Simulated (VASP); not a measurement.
# ZnS (P6_3mc) in VASP: further runs

Runs on ZnS. Level: PBE. Tasks: single point.

All numbers are computed with VASP 6.6.1; they aren't measurements. Logs are shortened: lines on timing, memory, paths and dates and some standing lists are left out, and cuts for length are marked.

**What was measured.**

A printed reference work, monograph reports, for a bulk crystal of ZnS at 4 K: band gap 3.911 eV (direct).

How close the calculation comes is told below.

## Step 1: The cell of the first run

The structure is hexagonal, space group P6_3mc (No. 186). The conventional cell has a = 3.862 Å, b = 3.862 Å, c = 18.936 Å, α = 90.00°, β = 90.00°, γ = 120.00°. Within 3.1 Å of Zn (site symmetry 3m) lie 4 S at 2.37 Å. Zn (site symmetry 3m) has 4 S at 2.37 Å within 3.1 Å. Within 3.1 Å of Zn (site symmetry 3m) lie 4 S at 2.37 Å. Within 3.1 Å of S (site symmetry 3m) lie 4 Zn at 2.37 Å. Within 3.1 Å of S (site symmetry 3m) lie 4 Zn at 2.37 Å. S (site symmetry 3m) has 4 Zn at 2.37 Å within 3.1 Å.

## Step 2: Single point, PBE

File INCAR:

```
ALGO = Normal ; EDIFF = 1E-7
ENCUT = 520 ; GGA = PE
ISIF = 2 ; ISMEAR = -1
LASPH = True ; LCHARG = True
LELF = True ; LREAL = False
LVHAR = True ; LWAVE = False
NBANDS = 66 ; NELM = 80
PREC = Accurate ; SIGMA = 0.05
```

File KPOINTS:

```
k-points
0
Gamma
  8 8 2
```

File POSCAR:

```
ZnS
1.0
    3.8621636474      0.0000000000      0.0000000000
   -1.9310818237      3.3447318322      0.0000000000
    0.0000000000      0.0000000000     18.9359391258
Zn S
6 6
Direct
    0.3333333333      0.6666666667      0.8333300000
    0.6666666667      0.3333333333      0.3333300000
    0.6666666667      0.3333333333      0.6666700000
    0.3333333333      0.6666666667      0.1666700000
    0.0000000000      0.0000000000      0.5000000000
    0.0000000000      0.0000000000      0.0000000000
    0.3333333333      0.6666666667      0.9583300000
    0.6666666667      0.3333333333      0.4583300000
    0.6666666667      0.3333333333      0.7916700000
    0.3333333333      0.6666666667      0.2916700000
    0.0000000000      0.0000000000      0.6250000000
    0.0000000000      0.0000000000      0.1250000000
```

Potentials or basis: VASP PAW PBE potentials, release 64 (Zn, S).

Run with:

```
> cat potpaw_PBE.64/Zn/POTCAR potpaw_PBE.64/S/POTCAR > POTCAR
> mpirun -np 1 vasp_std > vasp.out
```

OUTCAR:

```text
EDIFF = 1E-7
   ENCUT = 520
   GGA = PE
   ISIF = 2
   ISMEAR = -1
   LASPH = True
   LREAL = False
   NELM = 80
   PREC = Accurate

 ion  position               nearest neighbor table
   1  0.333  0.667  0.833-   9 2.37   9 2.37   9 2.37   7 2.37
   2  0.667  0.333  0.333-  10 2.37  10 2.37  10 2.37   8 2.37
   3  0.667  0.333  0.667-  11 2.37  11 2.37  11 2.37   9 2.37
   4  0.333  0.667  0.167-  12 2.37  12 2.37  12 2.37  10 2.37
   5  0.000  0.000  0.500-   8 2.37   8 2.37   8 2.37  11 2.37
   6  0.000  0.000  0.000-   7 2.37   7 2.37   7 2.37  12 2.37
   7  0.333  0.667  0.958-   6 2.37   6 2.37   6 2.37   1 2.37
   8  0.667  0.333  0.458-   5 2.37   5 2.37   5 2.37   2 2.37
   9  0.667  0.333  0.792-   1 2.37   1 2.37   1 2.37   3 2.37
  10  0.333  0.667  0.292-   2 2.37   2 2.37   2 2.37   4 2.37
  11  0.000  0.000  0.625-   3 2.37   3 2.37   3 2.37   5 2.37
  12  0.000  0.000  0.125-   4 2.37   4 2.37   4 2.37   6 2.37

  LATTYP: Found a hexagonal cell.
 ALAT       =     3.8621636474
 C/A-ratio  =     4.9029354669

  Lattice vectors:

 A1 = (   3.8621636474,   0.0000000000,   0.0000000000)
 A2 = (  -1.9310818237,   3.3447318322,   0.0000000000)
 A3 = (   0.0000000000,   0.0000000000,  18.9359391258)

Analysis of symmetry for initial positions (statically):
=====================================================================
 Subroutine PRICEL returns:
 Original cell was already a primitive cell.

 Routine SETGRP: Setting up the symmetry group for a
 hexagonal supercell.

 Subroutine GETGRP returns: Found 12 space group operations
 (whereof  6 operations were pure point group operations)
 out of a pool of 24 trial point group operations.

The static configuration has the point symmetry C_3v.
 The point group associated with its full space group is C_6v.

Analysis of symmetry for dynamics (positions and initial velocities):
=====================================================================
 Subroutine PRICEL returns:
 Original cell was already a primitive cell.

 Routine SETGRP: Setting up the symmetry group for a
 hexagonal supercell.

 Subroutine GETGRP returns: Found 12 space group operations
 (whereof  6 operations were pure point group operations)
 out of a pool of 24 trial point group operations.
[... 123 lines left out ...]
   ISIF   =      2    stress and relaxation
   ISYM   =      2    0-nonsym 1-usesym 2-fastsym
   POTIM  = 0.5000    time-step for ionic-motion
   TEBEG  =    0.0;   TEEND  =   0.0 temperature during run
   PSTRESS=    0.0 pullay stress
   NELECT =     108.0000    total number of electrons
   NUPDOWN=      -1.0000    fix difference up-down
   EMIN   =  10.00;   EMAX   =-10.00  energy-range for DOS
   EFERMI =   0.00;   METHOD = LEGACY
   ISMEAR =    -1;   SIGMA  =   0.05  broadening in eV -4-tet -1-fermi 0-gaus
   EFERMI_NEDOS =   21; number of points for ismear=-14 and -15
   IALGO  =     38    algorithm
   IMIX   =      4    mixing-type and parameters
     AMIX     =   0.40;   BMIX     =  1.00
     AMIX_MAG =   1.60;   BMIX_MAG =  1.00
  volume/ion in A,a.u.               =      20.38       137.56
  Fermi-wavevector in a.u.,A,eV,Ry     =   1.246589  2.355711 21.143223  1.553983
  Thomas-Fermi vector in A             =   2.380759
   LORBIT       =      0    0 simple, 1 ext, 2 COOP (PROOUT), +10 PAW based schemes
   GGA     = PE    functional components
   LHFCALC =     F    Hartree Fock is set to
   AEXX    =    0.0000 exact exchange contribution
   IVDW    =     0    specifies the selected vdW correction
   LEPSILON=     F    determine dielectric tensor
   LRPA    =     F    only Hartree local field effects (RPA)
 non-spin polarized calculation
  energy-cutoff  :      520.00
  volume of cell :      244.61
 maximum number of plane-waves:      6641
 NGX is ok and might be reduce to    30

 number of electron     108.0000074 magnetization

 Free energy of the ion-electron system (eV)
  ---------------------------------------------------
  ext. energy  EPLUGINS =         0.00000000
  ---------------------------------------------------
  free energy    TOTEN  =       -41.10129572 eV

  energy without entropy =      -41.10129572  energy(sigma->0) =      -41.10129572

 E-fermi :   2.8302     XC(G=0):  -9.4744

 val. band max:        1.8118416660   @ k =   0.0000   0.0000   0.0000
 cond. band min:       3.8064479013   @ k =   0.0000   0.0000   0.0000
 fundamental gap:      1.9946062353
 Fermi energy:         2.8302078106

 k-point     1 :       0.0000    0.0000    0.0000
  band No.  band energies     occupation
      1     -11.1128      2.00000
      2     -10.9251      2.00000
      3     -10.9170      2.00000
      4     -10.4939      2.00000
      5     -10.4854      2.00000
      6     -10.2426      2.00000
[... 1369 lines left out ...]
     65       8.4051      0.00000
     66       8.4051      0.00000

------------------------ aborting loop because EDIFF is reached ----------------------------------------

  FORCE on cell =-STRESS in cart. coord.  units (eV):
  Direction    XX          YY          ZZ          XY          YZ          ZX
  --------------------------------------------------------------------------------------
  -------------------------------------------------------------------------------------
  Total       -0.9052112     -0.9052112     -0.8298559      0.0000000      0.0000000      0.0000000
  in kB       -5.9290032     -5.9290032     -5.4354367      0.0000000      0.0000000      0.0000000
  external PRESSURE =      -5.7644811 kB  Pullay stress =       0.0000000 kB

 VOLUME and BASIS-vectors are now :
 -----------------------------------------------------------------------------
  energy-cutoff  :      520.00
  volume of cell :      244.61
      direct lattice vectors                 reciprocal lattice vectors
     3.862163647  0.000000000  0.000000000     0.258922224  0.149488816  0.000000000
    -1.931081824  3.344731832  0.000000000     0.000000000  0.298977631  0.000000000
     0.000000000  0.000000000 18.935939126     0.000000000  0.000000000  0.052809633

 POSITION                                       TOTAL-FORCE (eV/Angst)
 -----------------------------------------------------------------------------------
     -0.00000      2.22982     15.77989        -0.000000     -0.000000      0.000893
      1.93108      1.11491      6.31192        -0.000000      0.000000      0.000893
      1.93108      1.11491     12.62402        -0.000000      0.000000      0.007348
     -0.00000      2.22982      3.15605         0.000000     -0.000000      0.007348
      0.00000      0.00000      9.46797        -0.000000      0.000000     -0.003426
      0.00000      0.00000      0.00000         0.000000      0.000000     -0.003426
     -0.00000      2.22982     18.14688        -0.000000     -0.000000     -0.024890
      1.93108      1.11491      8.67891         0.000000      0.000000     -0.024890
      1.93108      1.11491     14.99101         0.000000      0.000000     -0.004389
     -0.00000      2.22982      5.52305        -0.000000     -0.000000     -0.004389
      0.00000      0.00000     11.83496         0.000000      0.000000      0.024464
      0.00000      0.00000      2.36699        -0.000000      0.000000      0.024464
 -----------------------------------------------------------------------------------
    total drift:                               -0.000001     -0.000001     -0.000429

  FREE ENERGIE OF THE ION-ELECTRON SYSTEM (eV)
  ---------------------------------------------------
  free  energy   TOTEN  =       -41.1012957204 eV

  energy  without entropy=      -41.1012957202  energy(sigma->0) =      -41.10129572
```

stdout:

```text
POSCAR found type information on POSCAR ZnS
 POSCAR found :  2 types and      12 ions
 scaLAPACK will be used
 LDA part: xc-table for (Slater+PW92), standard interpolation
 POSCAR, INCAR and KPOINTS ok, starting setup
 FFT: planning ... GRIDC
 FFT: planning ... GRID_SOFT
 FFT: planning ... GRID
 WAVECAR not read
 entering main loop
```

Wall time 4.7 min (1 thread of Intel Xeon 6975P-C (Granite Rapids), shared host); peak memory 0.48 GiB.

What came out:

- Free energy: -41.1013 eV
- Pressure: -0.6 GPa
- Largest force: 0.025 eV/Å
- Band gap on the k mesh: 1.99 eV

Forces on the atoms (eV/Å):
```
Zn   0.000  0.000  0.001
Zn   0.000  0.000  0.001
Zn   0.000  0.000  0.007
Zn   0.000  0.000  0.007
Zn   0.000  0.000 -0.003
Zn   0.000  0.000 -0.003
S    0.000  0.000 -0.025
S    0.000  0.000 -0.025
S    0.000  0.000 -0.004
S    0.000  0.000 -0.004
S    0.000  0.000  0.024
S    0.000  0.000  0.024
```

## Step 3: Single point, PBE

This run uses another cell than the first one, of 20.78 Å³/atom.

File INCAR:

```
SYSTEM = ZnS
ALGO = Normal
EDIFF = 1E-6
ENCUT = 520
GGA = PE
ISIF = 2
ISMEAR = -1
LASPH = .True.
LCHARG = .True.
LELF = .True.
LREAL = .False.
LVHAR = .True.
LWAVE = .False.
NBANDS = 66
NELM = 60
PREC = Accurate
SIGMA = 0.05
```

File KPOINTS:

```
k-points
0
Gamma
  8 8 2
  0 0 0
```

POSCAR, as its differences from that of step 2:

```diff
@@ -2,5 +2,5 @@
 1.0
-    3.8621636474      0.0000000000      0.0000000000
-   -1.9310818237      3.3447318322      0.0000000000
-    0.0000000000      0.0000000000     18.9359391258
+    3.8867640791      0.0000000000      0.0000000000
+   -1.9433820395      3.3660364310      0.0000000000
+    0.0000000000      0.0000000000     19.0565534549
 Zn S
```

Potentials or basis: VASP PAW PBE potentials, release 64 (Zn, S).

Run with:

```
> cat potpaw_PBE.64/Zn/POTCAR potpaw_PBE.64/S/POTCAR > POTCAR
> mpirun -np 1 vasp_std > vasp.out
```

OUTCAR:

```text
SYSTEM = ZnS
   EDIFF = 1E-6
   ENCUT = 520
   GGA = PE
   ISIF = 2
   ISMEAR = -1
   LASPH = .True.
   LREAL = .False.
   NELM = 60
   PREC = Accurate

 ion  position               nearest neighbor table
   1  0.333  0.667  0.833-   9 2.38   9 2.38   9 2.38   7 2.38
   2  0.667  0.333  0.333-  10 2.38  10 2.38  10 2.38   8 2.38
   3  0.667  0.333  0.667-  11 2.38  11 2.38  11 2.38   9 2.38
   4  0.333  0.667  0.167-  12 2.38  12 2.38  12 2.38  10 2.38
   5  0.000  0.000  0.500-   8 2.38   8 2.38   8 2.38  11 2.38
[... 1605 lines left out ...]

 VOLUME and BASIS-vectors are now :
 -----------------------------------------------------------------------------
  energy-cutoff  :      520.00
  volume of cell :      249.32
      direct lattice vectors                 reciprocal lattice vectors
     3.886764079  0.000000000  0.000000000     0.257283432  0.148542658  0.000000000
    -1.943382040  3.366036431  0.000000000     0.000000000  0.297085317  0.000000000
     0.000000000  0.000000000 19.056553455     0.000000000  0.000000000  0.052475386

 POSITION                                       TOTAL-FORCE (eV/Angst)
 -----------------------------------------------------------------------------------
     -0.00000      2.24402     15.88040         0.000000     -0.000000      0.000150
      1.94338      1.12201      6.35212        -0.000000      0.000000      0.000150
      1.94338      1.12201     12.70443         0.000000      0.000000      0.004845
     -0.00000      2.24402      3.17616        -0.000000     -0.000000      0.004845
      0.00000      0.00000      9.52828         0.000000      0.000000     -0.003538
      0.00000      0.00000      0.00000        -0.000000      0.000000     -0.003538
     -0.00000      2.24402     18.26247        -0.000000      0.000000     -0.022575
      1.94338      1.12201      8.73419         0.000000     -0.000000     -0.022575
      1.94338      1.12201     15.08650         0.000000      0.000000     -0.003311
     -0.00000      2.24402      5.55822        -0.000000      0.000000     -0.003311
      0.00000      0.00000     11.91035         0.000000     -0.000000      0.024429
      0.00000      0.00000      2.38207        -0.000000      0.000000      0.024429
 -----------------------------------------------------------------------------------
    total drift:                               -0.000001     -0.000001     -0.000667

  FREE ENERGIE OF THE ION-ELECTRON SYSTEM (eV)
  ---------------------------------------------------
  free  energy   TOTEN  =       -41.0669604753 eV

  energy  without entropy=      -41.0669604749  energy(sigma->0) =      -41.06696048
```

OSZICAR:

```text
N       E                     dE             d eps       ncg     rms          rms(c)
DAV:   1     0.951853272369E+03    0.95185E+03   -0.48669E+04  2640   0.194E+03
DAV:   2     0.109675855074E+03   -0.84218E+03   -0.80848E+03  2640   0.470E+02
DAV:   3    -0.345491048017E+02   -0.14422E+03   -0.14052E+03  2966   0.170E+02
DAV:   4    -0.434626402516E+02   -0.89135E+01   -0.88596E+01  3106   0.426E+01
DAV:   5    -0.436320858877E+02   -0.16945E+00   -0.16923E+00  3128   0.598E+00    0.155E+01
DAV:   6    -0.409773193720E+02    0.26548E+01   -0.54290E+00  3904   0.421E+01    0.121E+01
DAV:   7    -0.412125780810E+02   -0.23526E+00   -0.76624E+00  3104   0.886E+00    0.454E+00
DAV:   8    -0.410660542233E+02    0.14652E+00   -0.65015E-01  3356   0.608E+00    0.134E+00
DAV:   9    -0.410658467025E+02    0.20752E-03   -0.13569E-01  3472   0.328E+00    0.480E-01
DAV:  10    -0.410660689288E+02   -0.22223E-03   -0.71544E-03  3060   0.880E-01    0.291E-01
DAV:  11    -0.410665953762E+02   -0.52645E-03   -0.13303E-03  3536   0.320E-01    0.161E-01
DAV:  12    -0.410669637890E+02   -0.36841E-03   -0.67760E-04  2762   0.344E-01    0.828E-02
DAV:  13    -0.410669503046E+02    0.13484E-04   -0.88070E-05  3224   0.140E-01    0.183E-02
DAV:  14    -0.410669582375E+02   -0.79330E-05   -0.34129E-05  2972   0.310E-02    0.942E-03
DAV:  15    -0.410669604050E+02   -0.21675E-05   -0.72127E-06  2792   0.227E-02    0.411E-03
DAV:  16    -0.410669604753E+02   -0.70277E-07   -0.44397E-07  1700   0.984E-03
   1 F= -.41066960E+02 E0= -.41066960E+02  d E =-.364949E-09
```

stdout:

```text
POSCAR found type information on POSCAR ZnS
 POSCAR found :  2 types and      12 ions
 scaLAPACK will be used
 LDA part: xc-table for (Slater+PW92), standard interpolation
 POSCAR, INCAR and KPOINTS ok, starting setup
 FFT: planning ... GRIDC
 FFT: planning ... GRID_SOFT
 FFT: planning ... GRID
 WAVECAR not read
 entering main loop
```

It took 4 min on 1 thread of Intel Xeon 6975P-C (Granite Rapids), shared host; peak memory 0.48 GiB.

Results:

```
Free energy            : -41.0670 eV
Pressure               : -1.8 GPa
Largest force          : 0.024 eV/Å
Band gap on the k mesh : 1.91 eV
```

Forces on the atoms (eV/Å):
```
Zn   0.000  0.000  0.000
Zn   0.000  0.000  0.000
Zn   0.000  0.000  0.005
Zn   0.000  0.000  0.005
Zn   0.000  0.000 -0.004
Zn   0.000  0.000 -0.004
S    0.000  0.000 -0.023
S    0.000  0.000 -0.023
S    0.000  0.000 -0.003
S    0.000  0.000 -0.003
S    0.000  0.000  0.024
S    0.000  0.000  0.024
```

Levels at points of the mesh, in eV from the valence-band top:
```
           k point  band 50  band 51  band 52  band 53  band 54  band 55  band 56  band 57  band 58  band 59
(0.00, 0.00, 0.00)    -0.22    -0.22    -0.02     0.00     0.00     1.91     3.01     3.12     3.14     3.21
(0.50, 0.00, 0.00)    -1.37    -1.15    -1.14    -0.99    -0.80     3.36     3.58     3.65     3.85     4.07
(0.00, 0.00, 0.50)    -0.43    -0.06    -0.06    -0.06    -0.06     2.40     2.40     3.16     3.16     3.36
(0.50, 0.00, 0.50)    -1.47    -1.11    -1.11    -0.90    -0.90     3.35     3.35     3.85     3.85     4.14
```

## Step 4: How close it comes

Step 2. Measured gap of ZnS: 3.911 eV (direct; 4 K; a printed reference work, monograph). This calculation gives 1.99 eV (-1.92 eV). The value is that of PBE on a finite k mesh, which can miss the band edges, without temperature or zero-point motion. Semilocal functionals fall short of measured gaps as a rule.
